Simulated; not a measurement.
**What DFT gives for Na$_{2}$Be$_{2}$As**

```
CELL_PARAMETERS angstrom
3.81583 -0.00532 -0.00091
-1.91253 3.30450 -0.00011
-0.00213 -0.00152 8.96195
ATOMIC_POSITIONS crystal
Na 0.02226 0.00871 0.99630
Na 0.04359 0.01064 0.50458
Be 0.33437 0.73699 0.75800
Be 0.67719 0.33539 0.28131
As 0.58424 0.29648 0.72995
```

The numbers come from plane-wave PAW DFT: r2SCAN, no spin polarisation, 500 eV, 6×5×2 (shifted by 0, 0.5, 0.5 steps) k points, fermi-dirac occupations (width 0.1 eV). Nothing was relaxed.

**Formation energy.** 0.43 eV an atom against the elements' usual phases (free molecules for gases, crystals otherwise, with no correction for O₂ or N₂), so at this geometry it isn't bound against them. Relaxing would lower it.
**Forces.** The largest is on As5: 5.31 eV/Å, components (0.63, 5.23, 0.62). It makes 162° with the line to a nearest neighbour, Be3 at 1.87 Å, pointing away from it.
**Stress.** The pressure is 1.9 GPa (compression positive), so with the atoms held at these fractions the cell would first expand; the forces are large, so a full relaxation may end otherwise. The principal stresses -1.6, 1.0, 6.2 GPa differ, so its shape would change too.
**Electronic structure.** It is a metal, with about 2.9 states/eV a cell as the mean within 0.25 eV of the Fermi level.
**Charges.** Bader charges in e: Na +0.79, Be -0.71 to +1.48, As -2.35. In the mean Na gives up most and As takes most.

Origin: a cell with a point defect, so it need not be a known compound. Caveats: many states at the Fermi level without spin polarisation, so a magnetic state may lie lower; the k mesh is coarse if the cell is a metal; atoms or cell far from equilibrium.

Run time: the run behind this (5 atoms in its input) took 83 s (wall time) on 2 threads (processor not recorded). Launch command: `dft run input.yaml --threads 2 --pin off --max-ram 2560MiB --backend cpu --events-out ev --progress --plain --runs-dir out`. The program was a development build.
